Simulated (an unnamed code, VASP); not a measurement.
## Two plane-wave programs on I

```
I
1.0
     4.34497    0.00000    0.00000
    -2.17249    3.76286    0.00000
     0.00000    0.00000   11.94429
I
4
Direct
  0.00000 0.00000 0.00000
  0.00000 0.00000 0.50000
  0.33333 0.66667 0.00500
  0.66667 0.33333 0.50500
```

Alike in both runs: task relaxation of cell and atoms; functional PBE; k mesh 6 × 6 × 2; occupations gaussian, width 0.1 eV; no spin polarisation.

|  | VASP | unnamed code |
| --- | --- | --- |
| version | VASP 6.6.1 | unnamed code |
| potentials or method | VASP PAW PBE potentials, release 64 (I) | scalar-relativistic, plane waves, PAW |
| plane-wave cutoff (eV) | 600 | 420 |
| valence electrons in the cell | 28 | 68 |

VASP gave:

```
gap on the k mesh at the Fermi level, each at its own relaxed structure (eV) : none
relaxed volume (Å³/atom)                                                     : 78.89
relaxed cell length with the largest relative difference (Å)                 : 11.839
energy change over the relaxation (meV/atom)                                 : -2434
```

What did the unnamed code give for the same quantities?

gap on the k mesh at the Fermi level, each at its own relaxed structure (eV): none; relaxed volume (Å³/atom): 65.26; relaxed cell length with the largest relative difference (Å): 9.779; energy change over the relaxation (meV/atom): -2447.

A gap of «none» marks a metal or a gap that the smearing closes. One of these differences is far larger than is usual between the two programs; its cause wasn't traced. The two sets of potentials don't hold the same shells in valence.

Caveats: the volume moved by over 15 % (VASP). The runs have no spin-orbit coupling, so splittings on I are missing.
